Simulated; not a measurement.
## Forms of In₂Ge₂O₃: one energy to predict

Theory: DFT PBE, scalar-relativistic, plane waves, PAW. All cells share a 420 eV cutoff and Γ-centred k meshes spaced at most about 0.3 Å⁻¹ (about 0.25 or finer for metals, 2π included). No spin polarisation.

All energies are static (0 K, no zero-point motion). Rows are sorted by volume; energies count from the lowest form computed. Coordination counts O atoms around Ge and In (those within 1.25 times the shortest such distance or 1.15 times the sum of covalent radii, 1.27 where that leaves under three; a plus sign parts nearer from farther groups; the shortest distance is added where it exceeds 1.18 times the sum of covalent radii).

```tsv
row	form	source	atoms	coordination	V (Å³/atom)	gap on mesh (eV)	ΔE (meV/atom)
1	C2/m	invented	7	In 3, Ge 3	17.7	0.12	76
2	P-3m1	invented	7	In 3+3, Ge 3 from 4.0 Å	18.6	0	141
3	R-3m	invented	7	In 6 from 2.9 Å, Ge 3	20.1	0.88	128
4	I2_13	invented	14	In 3 from 2.5 Å, Ge 3	23.3	1.03	0
5	P321	invented	7	In 3 from 2.6 Å, Ge 3	26.6	1.44	?
```

The cell of row 5:

Space group P321 (No. 150). a = 5.226 Å, b = 5.226 Å, c = 7.875 Å, α = 90.00°, β = 90.00°, γ = 120.00°
```csv
atom,site,symmetry,x,y,z
In,2c,3..,0.0000,0.0000,0.2674
Ge,2d,3..,0.3333,0.6667,0.6131
O,3f,.2.,0.6544,0.0000,0.5000
```

**Question.** Estimate the missing energy, and say where the row ranks.

**Answer.** 29 meV/atom, which puts it above row 4 and below row 1. Counting O atoms around Ge and In, row 5 has In 3 from 2.6 Å, Ge 3 and the lowest form (row 4) has In 3 from 2.5 Å, Ge 3.

An observed structure of this formula, if there is one, may be missing.

Weakly bound directions are ill-defined at this level, which has no dispersion term (P321, C2/m, P-3m1), and this can change margins and order among such cells. Kohn–Sham gaps at this level usually fall short of measured ones. Cells relaxed within their symmetry can be saddle points. Some types were kept out of the candidates beforehand, so the set may lack a known form.
